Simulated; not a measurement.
A run on SrGeO3 (cubic perovskite) left the output below. The cell was relaxed with r2SCAN and then strained, so it isn't that functional's minimum.

Structure:
```cif
data_structure
_symmetry_space_group_name_H-M 'P 1'
_symmetry_Int_Tables_number 1
_cell_length_a 3.8028
_cell_length_b 3.8028
_cell_length_c 3.8028
_cell_angle_alpha 90.000
_cell_angle_beta 90.000
_cell_angle_gamma 90.000
_cell_volume 54.99
loop_
_atom_site_label
_atom_site_type_symbol
_atom_site_fract_x
_atom_site_fract_y
_atom_site_fract_z
_atom_site_occupancy
Sr1 Sr 0.00000 0.00000 0.00000 1
Ge1 Ge 0.50000 0.50000 0.50000 1
O1 O 0.50000 0.50000 0.00000 1
O2 O 0.50000 0.00000 0.50000 1
O3 O 0.00000 0.50000 0.50000 1
```

What the program printed (shortened):
```
scf.n_extra_bands = 5 over 21 filled bands (N_el = 42.0): the run solves 26 bands
Pseudopotential: Sr, paw, valence charge 10, recommended cutoff 420 eV
Pseudopotential: Ge, paw, valence charge 14, recommended cutoff 420 eV
Pseudopotential: O, paw, valence charge 6, recommended cutoff 420 eV
Crystal: 5 atoms, lattice volume = 54.994 Å³
Basis set: ecut = 420 eV, 1045 PW (Γ)
Symmetry: 48 space group operations
Space group: Pm-3m (ITA 221)
k-points: 20 of 216
preconditioner: auto → Resta (q_TF=auto, 2.608 Å⁻¹)  ε∞=3.4  [insulator: Δε(μ)=0.321 eV  σ=0.020 eV  ℏωp=32.5 eV]
SCF converged after 7 iterations
Free energy (F): -9544.851283 eV
Fermi energy:    11.012118 eV
--- Forces (eV/Å), atoms counted from 1 ---
  atom   1  Sr      0.00000      0.00000      0.00000
  atom   2  Ge      0.00000      0.00000      0.00000
  atom   3  O       0.00000      0.00000      0.00000
  atom   4  O       0.00000      0.00000      0.00000
  atom   5  O       0.00000      0.00000      0.00000
--- Stress (GPa, compression-positive) ---
        6.980345       0.000000       0.000000
        0.000000       6.980345       0.000000
        0.000000       0.000000       6.980345
  P = ⅓ Tr σ = 6.9803 GPa (69.803 kbar)
--- Band table (eV; the first three rows and the last of 20) ---
  k-point 0: bands = […, 9.5409, 9.5409, 9.5409, 10.0809, 10.0809, 10.0809, 11.1473, 16.5013, 16.5013, 18.2212, …]
  k-point 1: bands = […, 9.2766, 9.2862, 9.3956, 9.3956, 9.9514, 9.9514, 12.3607, 16.9851, 17.0209, 18.7619, …]
  k-point 2: bands = […, 8.3269, 8.8460, 9.1876, 9.1876, 9.6549, 9.6549, 14.4057, 18.0618, 18.1299, 19.1121, …]
  k-point 19: bands = […, 7.8362, 9.2318, 9.2318, 10.8448, 10.8448, 10.8448, 16.9867, 16.9867, 16.9867, 20.7824, …]
```

The file bands.tsv (bands near the Fermi energy, numbered from 0, rounded):
```tsv
# k_distance	band_16	band_17	band_18	band_19	band_20	band_21	band_22	band_23	band_24
# fermi_ev = 11.012118
# [0, 0, 0] at k_distance = 0.000000
# [0, 0.5, 0] at k_distance = 0.826122
# [0.5, 0.5, 0] at k_distance = 1.652244
# [0.5, 0.5, 0.5] at k_distance = 2.478366
# levels_relative_to = fermi_ev
0.000	-1.471	-1.471	-0.931	-0.931	-0.931	0.135	5.489	5.489	7.209
0.826	-2.363	-1.866	-1.866	-1.549	-1.549	4.703	7.590	7.814	8.314
1.652	-2.508	-2.021	-2.021	-1.804	-0.262	7.355	8.258	8.496	8.741
2.478	-1.780	-1.780	-0.167	-0.167	-0.167	5.975	5.975	5.975	9.770
```
In order the rows are Γ, X, M, R.

Question: Reconstruct the input.

Answer:
```yaml
crystal:
  # lattice and atoms as above
kpoints:
  mp_grid: { grid: [6, 6, 6] }
  band_path:
    path: [[0.0, 0.0, 0.0], [0.0, 0.5, 0.0], [0.5, 0.5, 0.0], [0.5, 0.5, 0.5]]
    npoints: 1
hamiltonian:
  xc: pbe
scf:
  occupations: { method: fermi_dirac, width: 0.02 }
  n_extra_bands: 5
output:
  forces: true
  stress: true
  eigenvalues: true
```
There is no exchange loop, so no exact exchange. The compression on the r2SCAN cell fits PBE, which tends to larger cells. A single point prints forces and stress when the output block asks for them. The lines shown narrow the functional down without fixing it; this is the one that was run. Not every key shows in the log; this is the file that was used.

Run as `dft run input.yaml --threads 4 --pin off --max-ram 4608MiB --backend cpu --events-out ev --progress --plain --runs-dir out`. It took 2 s on 4 threads of AMD EPYC (Zen 3) (shared host), load about 0.9 per core; peak host memory 0.37 GiB.

All values are calculated for a non-magnetic cell, which may be hypothetical.

Spin-orbit coupling is left out.
